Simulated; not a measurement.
Run this with the program through its Python package and show what comes out.

The script, `snte3_prototypes.py`:
```python
"""SnTe3 on common prototypes, each relaxed."""

import warnings

import dft as az
import numpy as np
import pandas as pd

XC = "r2scan"
CUTOFF = 600
K_SPACING = 0.3
SMEARING = "gaussian"
WIDTH_EV = 0.02


def cu3au(a_site, b_site, a):
    return (
        az.Lattice.cubic(a)
        .space_group(221)
        .atom(a_site, (0, 0, 0))
        .atom(b_site, (0, 0.5, 0.5))
    )


def reo3(first, second, a):
    return (
        az.Lattice.cubic(a)
        .space_group(221)
        .atom(first, (0, 0, 0))
        .atom(second, (0.5, 0, 0))
    )


def fe3al(first, second, a):
    return (
        az.Lattice.fcc(a)
        .space_group(225)
        .atom(first, (0, 0, 0))
        .atom(second, (0.5, 0.5, 0.5))
        .atom(second, (0.25, 0.25, 0.25))
        .primitive()
    )


def compute(name, crystal, relax=True):
    calc = (
        crystal.calculation()
        .functional(XC)
        .basis(CUTOFF)
        .kpoints(spacing=K_SPACING)
        .occupations(SMEARING, width=WIDTH_EV)
        .stress()
        .band_table()
    )
    if relax:
        calc = calc.relax(force_tolerance=0.01, cell=True)
    return calc.run()

def bulk_modulus(name, outcome, step=0.01):
    # B = -V dP/dV from the pressures of two uniformly scaled cells, atoms held at their fractions
    pressure = []
    for factor in (1 - step, 1.0, 1 + step):
        cell = az.Crystal(lattice=az.Lattice.of(outcome.lattice.cell_ang * factor ** (1 / 3)))
        for site in outcome.report["lattice"]["sites"]:
            cell = cell.atom(site["symbol"], site["position_frac"])
        pressure.append(np.trace(compute(name, cell, relax=False).report["stress_gpa"]) / 3)
    slope, bend = (pressure[0] - pressure[2]) / (2 * step), abs(pressure[0] + pressure[2] - 2 * pressure[1])
    # a jump of mesh or basis between the cells shows as a kink: no modulus then
    return float(slope) if bend < 12 * step**2 * abs(slope) + 0.15 and abs(pressure[1]) < 1.5 else float("nan")

def relaxed_twice(name, crystal):
    # the second pass draws mesh and plane waves anew for the relaxed cell
    first = compute(name, crystal)
    again = az.Crystal(lattice=az.Lattice.of(first.lattice.cell_ang))
    for site in first.report["lattice"]["sites"]:
        again = again.atom(site["symbol"], site["position_frac"])
    return compute(name, again)


def pressure_gpa(outcome):
    return float(np.trace(outcome.report["stress_gpa"]) / 3)


def volume_per_atom(outcome):
    return abs(np.linalg.det(outcome.lattice.cell_ang)) / len(outcome.lattice.sites)


def gap_ev(outcome):
    # nan where the run reports no band edges: a metal, overlapping bands, or a gap that is small against the smearing
    edges = outcome.report.get("band_edges_ev")
    return edges[1] - edges[0] if edges else float("nan")


def main() -> None:
    # starting lattice constants are rough guesses; the relaxation finds the rest
    warnings.simplefilter("ignore", az.DeckWarning)

    phases = {}
    phases["Cu3Au"] = cu3au("Sn", "Te", 4.86)
    phases["ReO3"] = reo3("Sn", "Te", 5.31)
    phases["Fe3Al"] = fe3al("Sn", "Te", 7.72)

    done = {}
    for name, crystal in phases.items():
        try:
            done[name] = relaxed_twice(name, crystal)
        except az.NonConvergedError as error:
            print(name, "did not converge:", str(error)[:120])

    energy = {name: o.report["energy_sigma0_ev"] / len(o.lattice.sites) for name, o in done.items()}
    lowest = min(energy.values())
    rows = [(name, len(o.lattice.sites), 1000 * (energy[name] - lowest), pressure_gpa(o), volume_per_atom(o), gap_ev(o), bulk_modulus(name, o)) for name, o in done.items()]
    rows.sort(key=lambda row: row[2])
    print(pd.DataFrame(rows, columns=["phase", "atoms", "dE (meV/atom)", "P (GPa)", "V (A^3/atom)", "gap (eV)", "B (GPa)"]).round(4).to_string(index=False))
    print("order:", " < ".join(row[0] for row in rows))


if __name__ == "__main__":
    main()
```

```console
$ python snte3_prototypes.py
phase  atoms  dE (meV/atom)  P (GPa)  V (A^3/atom)  gap (eV)  B (GPa)
Fe3Al      4         0.0000  -0.0129       28.8231       NaN  43.1892
Cu3Au      4       101.5959  -0.0091       29.3013       NaN  46.4794
 ReO3      4       302.0528   0.0086       48.0997       NaN  27.3776
order: Fe3Al < Cu3Au < ReO3
```

Reading the output:
- Pressure is positive in compression.
- Levels are Kohn-Sham eigenvalues on this mesh, without spin-orbit coupling.
- The cells are built on prototypes, so most aren't the phase found in nature. Rows bear the name of their start, and a relaxation keeps or raises the symmetry. Differences under about 40 meV an atom lie within the error of mesh and functional.
- Timing: 4.1 min on 1 thread of Arm Neoverse V2 (shared host), peak memory 1.1 GiB.
